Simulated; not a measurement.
# Piezoelectric tensor of YSc3O6

The calculation used DFT PBE, scalar-relativistic, plane waves, PAW. Plane waves to 420 eV; Γ-centred k mesh 8×8×2; fixed occupations. No spin polarisation.

The cell, relaxed at this level:
```xyz
10
Lattice="3.2095 -1.6425 -0.0087 3.2095 1.6425 -0.0087 -1.0464 0.0000 11.4158" Properties=species:S:1:pos:R:3 pbc="T T T"
Y     4.0424    0.0000    1.3591
Sc    3.4187    0.0000    7.1221
Sc    1.3968    0.0000    9.8194
Sc    1.9732    0.0000    4.2823
O     3.4005    0.0000    9.3569
O     3.9984    0.0000    3.8194
O     1.4147    0.0000    7.7056
O     2.0130    0.0000    2.1197
O     5.2330    0.0000   11.3262
O    -0.5142    0.0000    5.7894
```

It was reached by relaxing an invented guess, and it needn't be the stable form of this composition.

(1) Give the relaxed-ion proper piezoelectric stress tensor e_iJ (C/m², Voigt columns xx yy zz yz xz xy).

(2) With the elastic constants (GPa, Voigt order)
C11 = 230.3, C12 = 134.2, C13 = 123.0, C15 = 87.6, C22 = 297.1, C23 = 94.9, C25 = -36.5, C33 = 199.9, C35 = 43.6, C44 = 55.9, C46 = -44.8, C55 = 100.3, C66 = 53.0 GPa; the others vanish.
find the strain coefficients d = e·C⁻¹ (pC/N).

Results:

(1)
```
x   -0.28 -0.20 -0.17  0.00  0.30  0.00
y    0.00  0.00  0.00 -0.62  0.00 -0.05
z    0.19 -0.71 -0.71  0.00 -0.42  0.00
```
Signs follow the orientation of the cell as given.

(2)
```
x    -8.4   4.9  -0.7   0.0  12.4   0.0
y     0.0   0.0   0.0 -36.7   0.0 -32.0
z    20.4 -13.3  -4.4   0.0 -25.0   0.0
```

Cost: the PBE elastic-constant run behind this (10 atoms in its input) took 18 min of wall time on 4 threads of Intel Xeon at 2.7 GHz, with a peak memory of 0.85 GiB. The command was `dft run input.yaml --threads 4 --pin off --max-ram 8192MiB --backend cpu --events-out ev --progress --plain --runs-dir out`. The host was shared, and the program was a development build.
